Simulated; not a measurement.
These are results of DFT PBE, scalar-relativistic, plane waves, PAW, not measurements. Settings: cutoff 420 eV, Γ-centred meshes spaced at most about 0.3 Å⁻¹, and about 0.25 Å⁻¹ or finer for metals (2π included), Gaussian smearing. Collinear spin in cells that started with moments and kept them past the coarse steps, no spin elsewhere.

Each of these unrelaxed guesses is relaxed in cell and atoms within its symmetry. A guess keeps its type if space group and coordination stay and the shape of the cell changes little (axis ratios within about 15 %, angles within 6°); the volume may change.

1. VTe4Mo (collinear spin from parallel moments)

```
CELL_PARAMETERS angstrom
2.71239 0.00000 0.00000
-1.35619 2.34899 0.00000
0.00000 0.00000 26.70163
ATOMIC_POSITIONS crystal
V 0.00000 0.00000 0.50000
Te 0.33333 0.66667 0.44893
Te 0.33333 0.66667 0.94893
Te 0.33333 0.66667 0.05107
Te 0.33333 0.66667 0.55107
Mo 0.00000 0.00000 0.00000
```

2. TiB2N3 (collinear spin from parallel moments)

```
CELL_PARAMETERS angstrom
2.16164 1.24803 3.51263
-2.16164 1.24803 3.51263
0.00000 -2.49605 3.51263
ATOMIC_POSITIONS crystal
Ti 0.00000 0.00000 0.00000
B 0.61708 0.61708 0.61708
B 0.38292 0.38292 0.38292
N 0.50000 0.00000 0.00000
N 0.00000 0.50000 0.00000
N 0.00000 0.00000 0.50000
```

3. B4MoRu

```
CELL_PARAMETERS angstrom
3.08627 0.00000 0.00000
-1.54313 2.67279 0.00000
0.00000 0.00000 6.59781
ATOMIC_POSITIONS crystal
B 0.33333 0.66667 0.74077
B 0.33333 0.66667 0.25923
B 0.66667 0.33333 0.74077
B 0.66667 0.33333 0.25923
Mo 0.00000 0.00000 0.50000
Ru 0.00000 0.00000 0.00000
```

4. Sn5C

```
CELL_PARAMETERS angstrom
6.18167 0.00000 0.00000
-3.09083 5.35348 0.00000
0.00000 0.00000 5.59749
ATOMIC_POSITIONS crystal
Sn 0.00000 0.65667 0.00000
Sn 0.33333 0.66667 0.50000
Sn 0.65667 0.00000 0.00000
Sn 0.66667 0.33333 0.50000
Sn 0.34333 0.34333 0.00000
C 0.00000 0.00000 0.50000
```

5. In3Ga2N5

```
CELL_PARAMETERS angstrom
-1.80034 1.80034 12.73030
1.80034 -1.80034 12.73030
1.80034 1.80034 -12.73030
ATOMIC_POSITIONS crystal
In 0.00000 0.00000 0.00000
In 0.20000 0.20000 0.00000
In 0.80000 0.80000 0.00000
Ga 0.60000 0.60000 0.00000
Ga 0.40000 0.40000 0.00000
N 0.90000 0.90000 0.00000
N 0.50000 0.50000 0.00000
N 0.10000 0.10000 0.00000
N 0.70000 0.70000 0.00000
N 0.30000 0.30000 0.00000
```

**Question.** Which keep their type?

**Answer.** Guesses 3 and 5 keep their type.

```csv
guess,kept,start group,end group,V start (Å³/atom),V end,"b/a and c/a, end over start",nearest neighbours start,nearest neighbours end
1,no,P-6m2,P-6m2,28.4,31.7,"1.00, 0.49","Mo 6, Te 3, V 6","Mo 6, Te 3, V 6"
2,no,R-3m,R-3m,9.5,11.5,"1.00, 0.84","B 16, N 6, Ti 6","B 3, N 2, Ti 8"
3,yes,P6/mmm,P6/mmm,9.1,8.7,"1.00, 1.05","B 3, Mo 12, Ru 12","B 3, Mo 12, Ru 12"
4,no,P-62m,P-62m,30.9,25.6,"1.00, 0.50","C 12, Sn 12","C 6, Sn 2/8"
5,yes,I4/mmm,I4/mmm,16.5,11.9,"1.00, 0.99","Ga 6, In 6, N 6","Ga 6, In 6, N 6"
```

Neighbours count within 15 % of an atom's shortest distance; end groups are read at 0.02 Å (0.05 Å in metals).

No dispersion correction is applied, so the spacing and binding between layers, chains or molecules are poorly described (VTe4Mo P-6m2). Spin–orbit coupling, which can matter for Te, is left out. Another magnetic order may lie lower. Cells relaxed within their symmetry can be saddle points.

In counts of neighbours, a slash parts the counts of unlike sites.

Run times: 5 of the runs behind this (PBE cell relaxation; inputs of 6 to 10 atoms) needed 37 s to 17 min of wall time each (median 3.5 min), on 1 to 4 threads of various AMD EPYC and Arm Neoverse processors. Launch command of the longest: `dft run input.yaml --threads 1 --pin off --max-ram 2560MiB --backend cpu --events-out ev --progress --plain --runs-dir out`. The hosts were shared, and the program was a development build.
